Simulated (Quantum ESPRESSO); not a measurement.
Runs of Quantum ESPRESSO 7.5 on ReS2. Symmetry: Fm-3m, No. 225, cubic system. The conventional cell has a = 5.944 Å, b = 5.944 Å, c = 5.944 Å, α = 90.00°, β = 90.00°, γ = 90.00°. Re (site symmetry m-3m) has 8 S at 2.57 Å as nearest neighbours. S (site symmetry -43m) is surrounded by 4 Re at 2.57 Å. Measurements of this composition are mostly on another form, of space group No. 2.

| level | gap on the mesh (eV) | pressure (GPa) | moment (μB) |
| --- | --- | --- | --- |
| revPBE+U | none | (a) | 2.97 |
| RPBE+U | none | 15.1 | 2.97 |
| PW91+U | none | 12.5 | 2.97 |
| PBEsol+U | none | 6.5 | (b) |

Alike in all rows: task single point; potentials or basis SPMS 1.0 PBE; spin collinear, ferromagnetic start; Re d U = 5 eV; cell as given; k mesh 6 × 6 × 6; cutoff (eV) 884; smearing gaussian 0.05 eV.

Problem. Estimate the missing entries.

Solution. (a) 14.3; (b) 2.94.

Caveats: the potentials were made for another functional, which shifts forces and pressure.

A k mesh can miss the band edges, and the runs leave out spin-orbit coupling on Re.

A gap of «none» marks a metal or a gap under the smearing width.

Runs at the PBE level aren't shown here.

Wall times with 3 atoms in the input: RPBE+U single point, 32 s; revPBE+U single point, 36 s; PBEsol+U single point, 37 s; PW91+U single point, 40 s. They ran on 2 MPI ranks of Intel Xeon Platinum 8259CL (Skylake/Cascade Lake). The times give a sense of scale, and aren't a controlled comparison. The hosts were shared with other jobs, which can slow a run.
